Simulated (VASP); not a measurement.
Runs of VASP 6.6.1 on Ga2AsP. It takes space group R3m (No. 160, trigonal). The conventional cell has a = 3.904 Å, b = 3.904 Å, c = 18.956 Å, α = 90.00°, β = 90.00°, γ = 120.00°. Ga (site symmetry 3m) has 1 P at 2.33 Å and 3 As at 2.40 Å as nearest neighbours. Around Ga (site symmetry 3m) lie 3 P at 2.37 Å and 1 As at 2.42 Å. Around As (site symmetry 3m) lie 4 Ga at 2.40 to 2.42 Å. P (site symmetry 3m) is surrounded by 4 Ga at 2.33 to 2.37 Å. The cell comes from a database or a generator and needn't be the stable form of this composition.

```csv
task,level,potentials or basis,cell,k mesh,cutoff (eV),mesh quality,gap on the mesh (eV),largest force (eV/Å)
band structure,LDA,"VASP PAW LDA potentials, release 64 (Ga_d, As, P)","R3m, 20.85 Å³/atom",4 × 4 × 4,300,coarse,0.98,0.01
band structure,PBEsol,"VASP PAW PBE potentials, release 64 (Ga_d, As, P)","R3m, 21.96 Å³/atom",7 × 7 × 7,520,not flagged,(a),-
relaxation of cell and atoms,PBEsol,"VASP PAW PBE potentials, release 64 (Ga_d, As, P)",relaxed,3 × 3 × 3,600,coarse,0.79,0.01
band structure,PBEsol,"VASP PAW PBE potentials, release 64 (Ga_d, As, P)","R3m, 21.56 Å³/atom",3 × 3 × 3,520,coarse,0.79,-
```

Alike in all rows: no spin polarisation; smearing gaussian 0.02 eV.

**Question.** Estimate the missing entries.

**Answer.** (a) 0.87.

Caveats: some runs use coarse meshes; the PAW data sets were made with another functional, which shifts forces and pressure a little (some runs); the cutoff is under 1.25 times the usual one of these potentials, so pressure, stress and relaxed cells hold a basis-set (Pulay) error (some runs); an odd mesh through Γ misses points on the zone boundary, where band edges often lie (some runs).

A k mesh can miss the band edges, and the runs leave out spin-orbit coupling on As, Ga.

Wall time of the runs with 4 atoms in the input: PBEsol cell relaxation, 43 s; LDA band structure, 1.8 min; PBEsol band structure (2 runs), 1.8 to 3.7 min each. They ran on one MPI rank of various AMD EPYC and Intel Xeon processors. Launch command: `mpirun -np 1 vasp_std > vasp.out`. Each time covers all that its run computed. The hosts were shared with other jobs.
